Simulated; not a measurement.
An ordered 8-atom cell of GaB3Sb4 on the zincblende lattice (P-43m), relaxed with r2SCAN. The symmetry is P-43m (No. 215, cubic); a = 5.480 Å in the conventional setting, 20.57 Å³ an atom. B is surrounded by 4 Sb at 2.33 Å; Sb is surrounded by 3 B at 2.33 Å and 1 Ga at 2.51 Å; Ga is surrounded by 4 Sb at 2.51 Å.

```
B Sb Ga
1.0
     5.48025    0.00000    0.00000
     0.00000    5.48025    0.00000
     0.00000    0.00000    5.48025
B Sb Ga
3 4 1
Direct
  0.50000 0.00000 0.00000
  0.00000 0.50000 0.00000
  0.00000 0.00000 0.50000
  0.76448 0.23552 0.23552
  0.23552 0.76448 0.23552
  0.23552 0.23552 0.76448
  0.76448 0.76448 0.76448
  0.50000 0.50000 0.50000
```

The questions ask for values computed with a plane-wave code on this geometry. Values at 0 K without nuclear motion; no magnetic order is allowed, and the phase may be a hypothetical one.

Question: Is there a gap with r2SCAN, and of what kind?

Answer: With r2SCAN the gap closes, the bands meeting at Γ.

Question: How does the gap change from r2SCAN to PBE (6×6×6)?

Answer: With PBE the bands overlap by 0.07 eV (counted from 1, band 41 peaks at Γ and band 42 bottoms out at Γ–R (0.10 of the way from Γ)): no gap.

Question: Estimate the gap with PBE+SOC on 6×6×6.

Answer: PBE+SOC gives no gap: the lowest nominally empty band dips 0.07 eV below the top of the last filled one (its bottom at Γ–R (0.10 of the way from Γ), the top at Γ), so the cell is a metal or semimetal at this level. Spin-orbit coupling itself accounts for -0.001 eV.

Question: How does the gap change from r2SCAN to HSE06 (4×4×4)?

Answer: With HSE06 the gap is 0.24 eV and direct, at Γ.

Question: What do these levels agree on?

Answer: The levels disagree on the kind of gap: direct with HSE06; zero gap with r2SCAN; no gap with PBE, PBE+SOC.

Only the levels marked +SOC include spin-orbit coupling.

The meshes of the hybrids are coarse, so their gaps aren't converged to the digits shown.

Run times: 6 timed runs behind this (inputs of 8 atoms) needed 8.3 s to 2.3 min of wall time each (median 15 s), on 4 threads of Intel Xeon Platinum 8259CL (Skylake/Cascade Lake). Of these: r2SCAN single point, 8.3 s; PBE band structure, 8.9 s; PBE relaxation, 9 s; r2SCAN relaxation, 21 s; HSE06 single point, 2.3 min. Launch command: `dft run input.yaml --threads 4 --pin off --max-ram 6451MiB --backend cpu --events-out ev --progress --plain --runs-dir out`. This isn't a like-for-like benchmark. The hosts were shared with other jobs. The program was a development build.
